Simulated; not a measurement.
## TiO2 monolayer (1T): modes against uniaxial strain along the armchair direction, normal to a, with the width clamped

Aim: how do the optical modes of TiO2 monolayer (1T) shift and split under this strain?

Method: DFT PBE, scalar-relativistic, plane waves, PAW; PAW set soft_1.

**1. The structure**

The cell holds 3 atoms: 1 Ti and 2 O. Its edges and angles: a = 3.020 Å, b = 3.020 Å, c = 28.308 Å, α = 90.0°, β = 90.0°, γ = 120.0°. Vacuum lies along c. The height across the vacuum is the one that the program set for its solve, not the one typed.

**2. A rough relaxation first**

A rough relaxation comes first, because large forces or stress need no tight tolerances yet. The program lengthens the typed cell of 20.0 Å along the normal to 28.3 Å, as its cut-off of the electrostatics needs, and moves no atom.

Input file input.yaml:

```yaml
crystal:
  lattice:
    - [3.02, 0.0, 0.0]
    - [-1.51, 2.6154, 0.0]
    - [0.0, 0.0, 20.0]
  atoms:
    - { symbol: Ti, position: [0.0, 0.0, 0.5] }
    - { symbol: O, position: [0.333333, 0.666667, 0.55635] }
    - { symbol: O, position: [0.666667, 0.333333, 0.44365] }
  periodic: [true, true, false]
kpoints:
  mp_grid: { grid: [9, 9, 1] }
hamiltonian:
  xc: pbe
  pseudopotentials: { kind: paw, paw: { folder: soft_1 } }
scf:
  occupations: { method: gaussian, width: 0.1 }
output:
  forces: true
  stress: true
  eigenvalues: true
relax:
  adjacent_minimum: "off"
  f_tol: 0.05
  max_steps: 80
  cell: { stress_2d_tol: 0.02 }
```

The run is started by

```
dft run input.yaml --threads 4 --pin off --max-ram 16384MiB --backend cpu --events-out ev --progress --plain --runs-dir out
```

Numbers of over 12 decimals in the logs are rounded to 6 here.

Output:

```text
[...]
F+E_penalty+E_count = -3638.32568578 eV   max|allowed force component| = 9.891e-6 eV/Å   (the final SCF, on the basis selected at the relaxed cell)
  cell:  # Å, volume = 219.0692 Å³
    - [2.989309, 0.0, 0]
    - [-1.494654, 2.588817, 0]
    - [0, 0, 28.308]
  atoms:
    - { symbol: Ti, position: [0, 0, 0.353257] }
    - { symbol: O, position: [0.333333, 0.666667, 0.387346] }
    - { symbol: O, position: [0.666667, 0.333333, 0.319168] }
[key lines of the parts left out:]
SCF converged after 7 iterations
Free energy (F): -3638.325686 eV
Fermi energy:    -6.953006 eV
P = ½ c Tr σ = -0.0030 N/m
```

Wall time 9.1 s (4 threads of Arm Neoverse V1, shared host); peak memory 0.49 GiB.

The steps of the relaxation:

| step | energy less that of the first step (eV) | largest force component (eV/Å) | volume (Å³) |
| --- | --- | --- | --- |
| 1 | 0.0000 | 2.8980 | 223.59 |
| 2 | -0.4737 | 0.0010 | 230.76 |
| 3 | -0.5394 | 0.0610 | 221.23 |
| 4 | -0.5427 | 0.0136 | 219.03 |
| 5 | -0.5427 | 0.0014 | 219.19 |
| 6* | -0.5410 | 0.0010 | 219.19 |
| 7 | -0.5411 | 0.0000 | 219.07 |
| 8* | -0.5410 | 0.0000 | 219.07 |

Relaxation steps marked * repeat the geometry before them on a plane-wave basis chosen anew for their cell, so energy and pressure can jump there.

The run keeps the 12 symmetry operations that it works with, so distortions that break them were not tested.

| cell as run | before | after | change |
| --- | --- | --- | --- |
| a (Å) | 3.020 | 2.989 | -1.0 % |
| b (Å) | 3.020 | 2.989 | -1.0 % |

The atoms that moved most (Å, along periodic axes as changes of fractional coordinates times the final cell, across vacuum about the mean position):

| atom | dx | dy | dz | length |
| --- | --- | --- | --- | --- |
| O3 | 0.000 | 0.000 | 0.162 | 0.162 |
| O2 | 0.000 | 0.000 | -0.162 | 0.162 |

The relaxed structure:

```xyz
3
Lattice="2.9893 0.0000 0.0000 -1.4947 2.5888 0.0000 0.0000 0.0000 28.3080" Properties=species:S:1:pos:R:3
Ti    0.0000    0.0000   10.0000
O     0.0000    1.7259   10.9650
O     1.4947    0.8629    9.0350
```

This step gave:

```yaml
gap_on_the_k_mesh: 2.752 eV
area_per_atom: 2.58 Å²
```

The cell shrank by 1.0 % in its periodic edges. First to last step the energy falls by 0.541 eV, across changes of basis; the largest move, 0.16 Å, is that of O3 and 1 other atom alike.

**3. Bringing the structure to rest**

The cell and atoms are relaxed, since residual forces and stress would shift the frequencies.

Input file input.yaml:

```yaml
crystal:
  lattice:
    - [2.9893087275, 0.0, 0.0]
    - [-1.4946543637, 2.5888172977, 0.0]
    - [0.0, 0.0, 28.308]
  atoms:
    - { symbol: Ti, position: [0.0, 0.0, 0.3532570298] }
    - { symbol: O, position: [0.3333333333, 0.6666666667, 0.3873456879] }
    - { symbol: O, position: [0.6666666667, 0.3333333333, 0.3191683718] }
  periodic: [true, true, false]
kpoints:
  mp_grid: { grid: [9, 9, 1] }
hamiltonian:
  xc: pbe
  pseudopotentials: { kind: paw, paw: { folder: soft_1 } }
scf:
  occupations: { method: gaussian, width: 0.02 }
output:
  forces: true
  stress: true
  eigenvalues: true
  write_density: true
  write_potential: true
  elf: true
  volumetric_format: npy
relax:
  adjacent_minimum: "off"
  f_tol: 0.005
  max_steps: 80
  cell: { stress_2d_tol: 0.02 }
```

Output:

```text
[...]
Crystal: 3 atoms, lattice volume = 219.069 Å³
Basis set: ecut = 420 eV, 4187 PW (Γ), exchange–correlation on 40×40×384 points (8 copies of the dense FFT grid, shifted against one another)
Bands: 16, of which v1, the nominal top of the filled ones, is band 12 counted from 1 (11 counted from 0)
Symmetry: 12 space group operations
[...]
k-points: 12 of 81
[...]
SCF iter   1: F=—  HF=-3642.857194 eV  |F-HF|=—  |Δ(HF+E_count)|=         —  Δρ=9.01e-2  dr2=1.87e1  ethr=3.10e-3  ⟨swp⟩=11.8  Hψ=1613  notcnv=0
[...]
SCF iter  11: F=-3638.325686 eV  HF=-3638.325686 eV  |F-HF|=3.64e-10  |Δ(HF+E_count)|=   4.55e-9  Δρ=4.33e-7  dr2=2.92e-10  ethr=2.45e-11  ⟨swp⟩=8.8  Hψ=1357  notcnv=0
SCF 1 converged in 11 iterations: F = -3638.325686 eV  dr2 = 2.92e-10
[...]
relax step   1: F+E_penalty+E_count = -3638.32568578 eV  Δ(F+E_penalty+E_count) = +0.000e0 eV  max|allowed force component| = 1.594e-5 eV/Å  Δτ_max = 0.0000 Å  P = -0.003 N/m  Ω = 219.069 Å³  fix = [c, alpha, beta]  reactions: c -0.000 N/m  (11 SCF iters, dr2 threshold 1.00e-7 eV, accepted)
[...]
SCF iter   5: F=-3638.325686 eV  HF=-3638.325686 eV  |F-HF|=1.50e-11  |Δ(HF+E_count)|=  9.46e-11  Δρ=3.34e-8  dr2=1.17e-12  ethr=1.00e-12  ⟨swp⟩=9.5  Hψ=1497  notcnv=0
SCF 2 converged in 5 iterations: F = -3638.325686 eV  dr2 = 1.17e-12
relax step   2: F+E_penalty+E_count = -3638.32568578 eV  Δ(F+E_penalty+E_count) = -1.523e-10 eV  max|allowed force component| = 8.858e-6 eV/Å  Δτ_max = 0.0000 Å  P = -0.003 N/m  Ω = 219.069 Å³  fix = [c, alpha, beta]  reactions: c -0.000 N/m  stress off target by 3.03e-3 N/m on what of the cell is left free  SCF on the basis re-selected at this cell (its energy is not comparable with the rows above)  (5 SCF iters)
basis re-selected at this cell: Δ(F+E_penalty+E_count) = -1.523e-10 eV, ΔP = +0.000 N/m vs the last step (what re-selecting the basis moved, of the pressure what is left beyond the Pulay correction that the steps carried, after the strain that the cell walked since its last selection, with what the two solves' SCF thresholds leave and, on support functions, any second-order correction that the steps lacked; it is no  [...]
WARN: The output density's exchange-correlation potential varies sharply where the density is thin. Do not read a vacuum level from v_tot or v_xc, or from such a field of the output density. On a cell that repeats whose density bears no net charge and no dipole along the vacuum's axis use v_es (v_loc + v_h of the components); under efield.dipole_correction with no amplitude use v_es + v_field, which holds any externa [...]
SCF converged after 5 iterations
Free energy (F): -3638.325686 eV
[...]
Internal energy: -3638.325686 eV  (E = F + TS)
E sigma→0 (E₀):  -3638.325686 eV
Fermi energy:    -6.956136 eV
[...]
--- 2D stress c σ (N/m, compression-positive) ---
       -0.003028      -0.000000       0.000000
       -0.000000      -0.003028      -0.000000
        0.000000       0.000000       0.000000
  P = ½ c Tr σ = -0.0030 N/m
--- Band table (eV; the first three rows and the last of 12) ---
  k-point 0: bands = [... 8 lower, -11.9103, -8.9306, -8.4668, -8.4668, -5.5803, -5.5803, -3.8748, -1.3987]
  k-point 1: bands = [... 8 lower, -11.7562, -9.0793, -8.7253, -8.6678, -5.4225, -5.3032, -3.9245, -1.7971]
  k-point 2: bands = [... 8 lower, -11.3513, -10.1356, -9.1887, -8.3471, -5.2219, -4.8248, -4.0960, -2.3110]
  k-point 11: bands = [... 8 lower, -11.0600, -9.7225, -9.7225, -9.3611, -5.3714, -4.3067, -4.3067, -2.0057]
--- Relaxed structure (1 steps of the walk, 1 accepted, 1 SCFs on fresh bases) ---
[...]
cell:  # Å, volume = 219.0692 Å³
    - [2.989309, -2.8867492721709652e-11, 0.0]
    - [-1.494654, 2.588817, 0.0]
    - [0.0, 0.0, 28.308]
  atoms:
    - { symbol: Ti, position: [0.0, 0.0, 0.353257] }
    - { symbol: O, position: [0.333333, 0.666667, 0.387346] }
    - { symbol: O, position: [0.666667, 0.333333, 0.319168] }
```

Elapsed: 2.6 s, on 4 threads; peak memory 0.48 GiB.

Little changed from the start: no atom moved by 0.005 Å and no cell edge by 0.1 %.

Electrostatic potential energy in the ac plane at fractional y = 0.000, with atoms of Ti within 0.2 Å of it. With pseudopotentials it is smooth inside the atoms' cores, unlike the true potential.

Values in eV, 24 rows by 15 columns, each cell a mean:
```
  0   0   0   0   0   0   0   0   0   0   0   0   0   0   0
  0   0   0   0   0   0   0   0   0   0   0   0   0   0   0
  0   0   0   0   0   0   0   0   0   0   0   0   0   0   0
  0   0   0   0   0   0   0   0   0   0   0   0   0   0   0
  0   0   0   0   0   0   0   0   0   0   0   0   0   0   0
  0   0   0   0   0   0   0   0   0   0   0   0   0   0   0
  0   0   0   0   0   0   0   0   0   0   0   0   0   0   0
  0   0   0   0   0   0   0   0   0   0   0   0   0   0   0
  0   0   0   0   0   0   0   0   0   0   0   0   0   0   0
  0   0   0   0   0   0   0   0   0   0   0   0   0   0   0
  0   0   0   0   0   0   0   0   0   0   0   0   0   0   0
  0   0   0   0   0   0   0   0   0   0   0   0   0   0   0
  0   0   0   0   0   0   0   0   0   0   0   0   0   0   0
 -1  -1  -1  -1   0   0   0   0   0   0   0   0  -1  -1  -1
-15 -14 -13 -11  -8  -6  -4  -4  -4  -5  -5  -8 -11 -13 -14
-27 -27 -27 -27 -25 -15  -9  -7  -7  -9 -15 -25 -27 -27 -27
-12 -12 -10  -8  -6  -4  -4  -3  -3  -4  -4  -6  -8 -10 -12
 -1  -1  -1   0   0   0   0   0   0   0   0   0   0  -1  -1
  0   0   0   0   0   0   0   0   0   0   0   0   0   0   0
  0   0   0   0   0   0   0   0   0   0   0   0   0   0   0
  0   0   0   0   0   0   0   0   0   0   0   0   0   0   0
  0   0   0   0   0   0   0   0   0   0   0   0   0   0   0
  0   0   0   0   0   0   0   0   0   0   0   0   0   0   0
  0   0   0   0   0   0   0   0   0   0   0   0   0   0   0
```
Columns run along a (3.0 Å; values clipped at the 3rd and 97th percentile), rows up along c (28.3 Å). Atoms in or near the plane, at fractional coordinates: Ti at (0.00, 0.35).

ELF in the ac plane at fractional y = 0.000, with atoms of Ti within 0.2 Å of it. It is the smooth field of the valence electrons, not physical close to the nuclei.

Ten even steps from '0' (0.00) to '9' (0.72), each cell a mean:
```
000000000000000
000000000000000
000000000000000
000000000000000
000000000000000
000000000000000
000000000000000
000000000000000
000000000000000
000000000000000
000000000000000
000000000000000
000000000000000
000001222210000
222236899863222
999731244213799
111136888863111
000001111110000
000000000000000
000000000000000
000000000000000
000000000000000
000000000000000
000000000000000
```
Columns run along a (3.0 Å), rows up along c (28.3 Å). Atoms in or near the plane, at fractional coordinates: Ti at (0.00, 0.35).

Valence density in the ac plane at fractional y = 0.000, with atoms of Ti within 0.2 Å of it. It is the smooth field of the valence electrons, not physical close to the nuclei.

Values in units of 1e0 e/Å³, 24 rows by 15 columns, each cell a mean:
```
0.0 0.0 0.0 0.0 0.0 0.0 0.0 0.0 0.0 0.0 0.0 0.0 0.0 0.0 0.0
0.0 0.0 0.0 0.0 0.0 0.0 0.0 0.0 0.0 0.0 0.0 0.0 0.0 0.0 0.0
0.0 0.0 0.0 0.0 0.0 0.0 0.0 0.0 0.0 0.0 0.0 0.0 0.0 0.0 0.0
0.0 0.0 0.0 0.0 0.0 0.0 0.0 0.0 0.0 0.0 0.0 0.0 0.0 0.0 0.0
0.0 0.0 0.0 0.0 0.0 0.0 0.0 0.0 0.0 0.0 0.0 0.0 0.0 0.0 0.0
0.0 0.0 0.0 0.0 0.0 0.0 0.0 0.0 0.0 0.0 0.0 0.0 0.0 0.0 0.0
0.0 0.0 0.0 0.0 0.0 0.0 0.0 0.0 0.0 0.0 0.0 0.0 0.0 0.0 0.0
0.0 0.0 0.0 0.0 0.0 0.0 0.0 0.0 0.0 0.0 0.0 0.0 0.0 0.0 0.0
0.0 0.0 0.0 0.0 0.0 0.0 0.0 0.0 0.0 0.0 0.0 0.0 0.0 0.0 0.0
0.0 0.0 0.0 0.0 0.0 0.0 0.0 0.0 0.0 0.0 0.0 0.0 0.0 0.0 0.0
0.0 0.0 0.0 0.0 0.0 0.0 0.0 0.0 0.0 0.0 0.0 0.0 0.0 0.0 0.0
0.0 0.0 0.0 0.0 0.0 0.0 0.0 0.0 0.0 0.0 0.0 0.0 0.0 0.0 0.0
0.0 0.0 0.0 0.0 0.0 0.0 0.0 0.0 0.0 0.0 0.0 0.0 0.0 0.0 0.0
0.0 0.0 0.0 0.0 0.0 0.0 0.0 0.0 0.0 0.0 0.0 0.0 0.0 0.0 0.0
0.8 0.7 0.4 0.3 0.2 0.3 0.4 0.4 0.4 0.4 0.3 0.2 0.3 0.4 0.7
8.6 7.6 5.0 2.2 0.7 0.4 0.3 0.3 0.3 0.3 0.4 0.7 2.2 5.0 7.6
0.3 0.3 0.2 0.2 0.2 0.2 0.3 0.4 0.4 0.3 0.2 0.2 0.2 0.2 0.3
0.0 0.0 0.0 0.0 0.0 0.0 0.0 0.0 0.0 0.0 0.0 0.0 0.0 0.0 0.0
0.0 0.0 0.0 0.0 0.0 0.0 0.0 0.0 0.0 0.0 0.0 0.0 0.0 0.0 0.0
0.0 0.0 0.0 0.0 0.0 0.0 0.0 0.0 0.0 0.0 0.0 0.0 0.0 0.0 0.0
0.0 0.0 0.0 0.0 0.0 0.0 0.0 0.0 0.0 0.0 0.0 0.0 0.0 0.0 0.0
0.0 0.0 0.0 0.0 0.0 0.0 0.0 0.0 0.0 0.0 0.0 0.0 0.0 0.0 0.0
0.0 0.0 0.0 0.0 0.0 0.0 0.0 0.0 0.0 0.0 0.0 0.0 0.0 0.0 0.0
0.0 0.0 0.0 0.0 0.0 0.0 0.0 0.0 0.0 0.0 0.0 0.0 0.0 0.0 0.0
```
Columns run along a (3.0 Å), rows up along c (28.3 Å). Atoms in or near the plane, at fractional coordinates: Ti at (0.00, 0.35).

**4. Tight relaxation**

Phonons need small forces and stress, so the relaxation is finished with tight tolerances on 9×9×1 k points.

input.yaml: that of step 3 with these lines changed.

```diff
@@ -16,3 +16,3 @@
 scf:
-  occupations: { method: gaussian, width: 0.02 }
+  occupations: { method: fixed }
 output:
@@ -27,4 +27,4 @@
   adjacent_minimum: "off"
-  f_tol: 0.005
-  max_steps: 80
-  cell: { stress_2d_tol: 0.02 }
+  f_tol: 0.001
+  max_steps: 60
+  cell: { stress_2d_tol: 0.002 }
```

Output:

```text
[...]
Crystal: 3 atoms, lattice volume = 219.069 Å³
Basis set: ecut = 420 eV, 4187 PW (Γ), exchange–correlation on 40×40×384 points (8 copies of the dense FFT grid, shifted against one another)
Bands: 16, of which v1, the nominal top of the filled ones, is band 12 counted from 1 (11 counted from 0)
Symmetry: 12 space group operations
[...]
k-points: 12 of 81
[...]
--- Relaxed structure (2 steps of the walk, 2 accepted, 1 SCFs on fresh bases) ---
[...]
cell:  # Å, volume = 219.0639 Å³
    - [2.989273, -2.8867145361074408e-11, 0]
    - [-1.494636, 2.588786, 0]
    - [0, 0, 28.308]
  atoms:
    - { symbol: Ti, position: [0, 0, 0.353257] }
    - { symbol: O, position: [0.333333, 0.666667, 0.387346] }
    - { symbol: O, position: [0.666667, 0.333333, 0.319168] }
[key lines of the parts left out:]
SCF converged after 10 iterations
Free energy (F): -3638.325688 eV
Fermi energy:    -8.332382 eV
P = ½ c Tr σ = -0.0010 N/m
```

Elapsed: 3.6 s, on 4 threads; peak memory 0.48 GiB; 13 s of CPU time.

Little changed from the start: no atom moved by 0.005 Å and no cell edge by 0.1 %.

Electrostatic potential energy in the ac plane at fractional y = 0.000, with atoms of Ti within 0.2 Å of it. With pseudopotentials it is smooth inside the atoms' cores, unlike the true potential.

Ten even steps from '_' (-27 eV) to '@' (0 eV), each cell a mean:
```
@@@@@@@@@@@@@@@@@@@@@@@@@@@@@@
@@@@@@@@@@@@@@@@@@@@@@@@@@@@@@
@@@@@@@@@@@@@@@@@@@@@@@@@@@@@@
@@@@@@@@@@@@@@@@@@@@@@@@@@@@@@
@@@@@@@@@@@@@@@@@@@@@@@@@@@@@@
@@@@@@@@@@@@@@@@@@@@@@@@@@@@@@
@@@@@@@@@@@@@@@@@@@@@@@@@@@@@@
@@@@@@@@@@@@@@@@@@@@@@@@@@@@@@
@@@@@@@@@@@@@@@@@@@@@@@@@@@@@@
@@@@@@@@@@@@@@@@@@@@@@@@@@@@@@
@@@@@@@@@@@@@@@@@@@@@@@@@@@@@@
@@@@@@@@@@@@@@@@@@@@@@@@@@@@@@
@@@@@@@@@@@@@@@@@@@@@@@@@@@@@@
@@@@@@@@@@@@@@@@@@@@@@@@@@@@@@
======++####%%%%%%%%####++++==
__________==**####**==________
++++**####%%%%%%%%%%%%####**++
@@@@@@@@@@@@@@@@@@@@@@@@@@@@@@
@@@@@@@@@@@@@@@@@@@@@@@@@@@@@@
@@@@@@@@@@@@@@@@@@@@@@@@@@@@@@
@@@@@@@@@@@@@@@@@@@@@@@@@@@@@@
@@@@@@@@@@@@@@@@@@@@@@@@@@@@@@
@@@@@@@@@@@@@@@@@@@@@@@@@@@@@@
@@@@@@@@@@@@@@@@@@@@@@@@@@@@@@
```
Columns run along a (3.0 Å; values clipped at the 3rd and 97th percentile), rows up along c (28.3 Å). Atoms in or near the plane, at fractional coordinates: Ti at (0.00, 0.35).

Valence density in the ac plane at fractional y = 0.000, with atoms of Ti within 0.2 Å of it. It is the smooth field of the valence electrons, not physical close to the nuclei.

Ten steps, logarithmic in the rise over the least value, from '0' (0.00 × 1e0 e/Å³) to '9' (8.63 × 1e0 e/Å³), each cell a mean:
```
000000000000000
000000000000000
000000000000000
000000000000000
000000000000000
000000000000000
000000000000000
000000000000000
000000000000000
000000000000000
000000000000000
000000000000000
000000000000000
000000000000000
443323333332334
998743333334789
332222333322223
000000000000000
000000000000000
000000000000000
000000000000000
000000000000000
000000000000000
000000000000000
```
Columns run along a (3.0 Å), rows up along c (28.3 Å). Atoms in or near the plane, at fractional coordinates: Ti at (0.00, 0.35).

ELF in the ac plane at fractional y = 0.000, with atoms of Ti within 0.2 Å of it. It is the smooth field of the valence electrons, not physical close to the nuclei.

Values, 24 rows by 15 columns, each cell a mean:
```
0.00 0.00 0.00 0.00 0.00 0.00 0.00 0.00 0.00 0.00 0.00 0.00 0.00 0.00 0.00
0.00 0.00 0.00 0.00 0.00 0.00 0.00 0.00 0.00 0.00 0.00 0.00 0.00 0.00 0.00
0.00 0.00 0.00 0.00 0.00 0.00 0.00 0.00 0.00 0.00 0.00 0.00 0.00 0.00 0.00
0.00 0.00 0.00 0.00 0.00 0.00 0.00 0.00 0.00 0.00 0.00 0.00 0.00 0.00 0.00
0.00 0.00 0.00 0.00 0.00 0.00 0.00 0.00 0.00 0.00 0.00 0.00 0.00 0.00 0.00
0.00 0.00 0.00 0.00 0.00 0.00 0.00 0.00 0.00 0.00 0.00 0.00 0.00 0.00 0.00
0.00 0.00 0.00 0.00 0.00 0.00 0.00 0.00 0.00 0.00 0.00 0.00 0.00 0.00 0.00
0.00 0.00 0.00 0.00 0.00 0.00 0.00 0.00 0.00 0.00 0.00 0.00 0.00 0.00 0.00
0.00 0.00 0.00 0.00 0.00 0.00 0.00 0.00 0.00 0.00 0.00 0.00 0.00 0.00 0.00
0.00 0.00 0.00 0.00 0.00 0.00 0.00 0.00 0.00 0.00 0.00 0.00 0.00 0.00 0.00
0.00 0.00 0.00 0.00 0.00 0.00 0.00 0.00 0.00 0.00 0.00 0.00 0.00 0.00 0.00
0.00 0.00 0.00 0.00 0.00 0.00 0.00 0.00 0.00 0.00 0.00 0.00 0.00 0.00 0.00
0.00 0.00 0.00 0.00 0.00 0.00 0.00 0.00 0.00 0.00 0.00 0.00 0.00 0.00 0.00
0.01 0.01 0.01 0.03 0.07 0.12 0.16 0.19 0.19 0.16 0.12 0.07 0.03 0.01 0.01
0.21 0.19 0.16 0.15 0.25 0.45 0.60 0.65 0.65 0.60 0.45 0.25 0.15 0.16 0.19
0.67 0.71 0.72 0.56 0.23 0.11 0.21 0.30 0.30 0.21 0.11 0.23 0.56 0.72 0.71
0.12 0.11 0.09 0.12 0.26 0.46 0.59 0.64 0.64 0.59 0.46 0.26 0.12 0.09 0.11
0.01 0.01 0.01 0.02 0.04 0.08 0.11 0.13 0.13 0.11 0.08 0.04 0.02 0.01 0.01
0.00 0.00 0.00 0.00 0.00 0.00 0.00 0.00 0.00 0.00 0.00 0.00 0.00 0.00 0.00
0.00 0.00 0.00 0.00 0.00 0.00 0.00 0.00 0.00 0.00 0.00 0.00 0.00 0.00 0.00
0.00 0.00 0.00 0.00 0.00 0.00 0.00 0.00 0.00 0.00 0.00 0.00 0.00 0.00 0.00
0.00 0.00 0.00 0.00 0.00 0.00 0.00 0.00 0.00 0.00 0.00 0.00 0.00 0.00 0.00
0.00 0.00 0.00 0.00 0.00 0.00 0.00 0.00 0.00 0.00 0.00 0.00 0.00 0.00 0.00
0.00 0.00 0.00 0.00 0.00 0.00 0.00 0.00 0.00 0.00 0.00 0.00 0.00 0.00 0.00
```
Columns run along a (3.0 Å), rows up along c (28.3 Å). Atoms in or near the plane, at fractional coordinates: Ti at (0.00, 0.35).

The largest force component left is 0.15 meV/Å, within the tolerances set.

(Continued in part 2 of 2.)

[Logs are printed without paths, hosts, clocks, repeated set-up lines and the standing remarks that a program may print on its own settings, such as how far it seeks lower states.]

[Hosts, paths, dates, database ids (printed as entryN), source tags and the programs' standing remarks are cut or masked in the printed files.]
